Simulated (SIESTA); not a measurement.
CuO in SIESTA: convergence with Tolerance

The system is CuO.

```xyz
2
Lattice="2.5526 0.0000 0.0000 0.0000 2.5526 0.0000 0.0000 0.0000 2.5526" Properties=species:S:1:pos:R:3 pbc="T T T"
Cu    0.0329    0.0070   -0.0094
O     1.2348    1.2821    1.2772
```

The cell comes from a database or a generator and needn't be the stable form of this composition.

The cell isn't the ideal one: atoms moved at random, drawn with an rms of 0.05 Å.

```yaml
Program: SIESTA 5.4.2
Task: single point
Functional: PBE
Potentials_or_basis: PseudoDojo 0.4 standard (PBE files)
Basis: DZP (energy shift 0.003 Ry; two zetas on semicore shells)
Grid_cutoff: 800 Ry
Energy_shift: 0.003 Ry
k_mesh: 8 × 8 × 8
Occupations: fermi-dirac, width 0.05 eV
Spin: no spin polarisation
```

These are the settings of the first run; the series varies Tolerance, with any setting tied to it.

Hardware: 1 thread of Arm Neoverse V1, with other jobs on the host.

The values tried are 0.1, 0.01, 0.001, 0.0001, 1e-05, 1e-06, loosest first. From which on does the pressure stay within 0.1 GPa of the tightest run that finished?

From 0.001 on.

| Tolerance | energy less the tightest run, at zero smearing (meV/atom) | pressure (GPa) | largest force (eV/Å) | SCF cycles | CPU time (s) | peak memory (GiB) |
| --- | --- | --- | --- | --- | --- | --- |
| 0.1 | 6.49 | 26.27 | 0.260 | 4 | 24 | 0.24 |
| 0.01 | 0.05 | 23.74 | 0.249 | 7 | 32 | 0.24 |
| 0.001 | 0.00 | 23.62 | 0.248 | 9 | 37 | 0.24 |
| 0.0001 | 0.00 | 23.61 | 0.248 | 10 | 39 | 0.24 |
| 1e-05 | 0.00 | 23.61 | 0.248 | 12 | 44 | 0.24 |
| 1e-06 | 0.00 | 23.61 | 0.248 | 13 | 46 | 0.24 |

Against the tightest run, the energy stays within 1 meV/atom from 0.01 on; the largest force stays within 0.005 eV/Å from 0.01 on. The tightest run that finished is the yardstick and may itself not be fully converged.

Caveat, for the tightest run too: short orbitals over semicore shells can move pressures by several GPa; the basis of atomic orbitals isn't converged, which shifts pressures, moduli and gaps; an odd number of electrons without spin polarisation forces a metal; a magnetic or distorted state may lie lower; the run has no spin polarisation.
